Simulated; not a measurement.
**Strength of the C–C bond: C2H2O4 → 2 CHO2**

Species: C2H2O4 (oxalic acid) `O=C(O)C(=O)O`, singlet; CHO2 `O=[C]O`, doublet. 

Shapes, held fixed at every level: PBE0-D4/def2-TZVP. Flexible molecules stand in one conformer, not always the lowest. Programs: an electronic-structure code. The zero-point and thermal change to 298 K, harmonic and unscaled (PBE0-D4/def2-TZVP), is -15.9 kJ/mol.

```json
{"level": "HF/def2-TZVPP", "kind": "Hartree–Fock", "ΔH(298 K) (kJ/mol)": "+263.1", "less CCSD(T)/CBS estimate": "-99.4", "core time (sum over the molecules)": "–"}
{"level": "PBE-D4/def2-TZVPP", "kind": "GGA", "ΔH(298 K) (kJ/mol)": "+344.2", "less CCSD(T)/CBS estimate": "-18.3", "core time (sum over the molecules)": "9.7 s"}
{"level": "B3LYP-D4/def2-TZVPP", "kind": "global hybrid", "ΔH(298 K) (kJ/mol)": "+337.8", "less CCSD(T)/CBS estimate": "-24.7", "core time (sum over the molecules)": "13 s"}
{"level": "BHLYP-D4/def2-TZVPP", "kind": "global hybrid", "ΔH(298 K) (kJ/mol)": "+342.4", "less CCSD(T)/CBS estimate": "-20.1", "core time (sum over the molecules)": "11 s"}
{"level": "r2SCAN0-D4/def2-TZVPP", "kind": "global hybrid", "ΔH(298 K) (kJ/mol)": "+341.0", "less CCSD(T)/CBS estimate": "-21.5", "core time (sum over the molecules)": "20 s"}
{"level": "B2PLYP/def2-TZVPP", "kind": "double hybrid", "ΔH(298 K) (kJ/mol)": "+339.6", "less CCSD(T)/CBS estimate": "-22.9", "core time (sum over the molecules)": "20 s"}
{"level": "CCSD/def2-SVP", "kind": "coupled cluster or CI", "ΔH(298 K) (kJ/mol)": "+349.8", "less CCSD(T)/CBS estimate": "-12.7", "core time (sum over the molecules)": "–"}
{"level": "CCSD(T)/CBS estimate", "kind": "coupled cluster or CI", "ΔH(298 K) (kJ/mol)": "+362.5", "less CCSD(T)/CBS estimate": "0.0", "core time (sum over the molecules)": "11 min"}
```

The highest level, CCSD(T)/CBS estimate, gives ΔH(298 K) = +362.5 kJ/mol; the levels span +263.1 to +362.5. The column of differences is taken from that level and isn't an error. Hartree–Fock misses the correlation of the pair that is broken and comes out low. No measured value is set beside it here. Open shells run unrestricted unless RO is named. The CBS estimate extrapolates MP2 from def2-TZVPP and def2-QZVPP and adds CCSD(T) − MP2 in the triple-zeta set, cores frozen. Core time is wall time times threads, on shared x86 and Arm servers, and rough.

Timing: 16 of the runs behind this (inputs of 4 to 8 atoms) took 1.2 s to 2 min of wall time each (median 2.4 s), on 2 to 4 threads of Arm Neoverse V1 (where recorded). Among them: PBE-D4/def2-TZVPP single point (2 runs), 1.4 to 1.8 s each; BHLYP-D4/def2-TZVPP single point (2 runs), 1.2 to 2.2 s each; B3LYP-D4/def2-TZVPP single point (2 runs), 1.4 to 2.5 s each; CCSD(T)/def2-SVP single point (2 runs), 1.5 to 4.7 s each; PBE0-D4/def2-TZVP vibrational analysis (2 runs), 13 to 84 s each; CCSD(T)/def2-TZVPP single point (2 runs), 6.5 s to 2 min each. This isn't a like-for-like benchmark. Some hosts were shared, so the times are rough. The program was a development build.
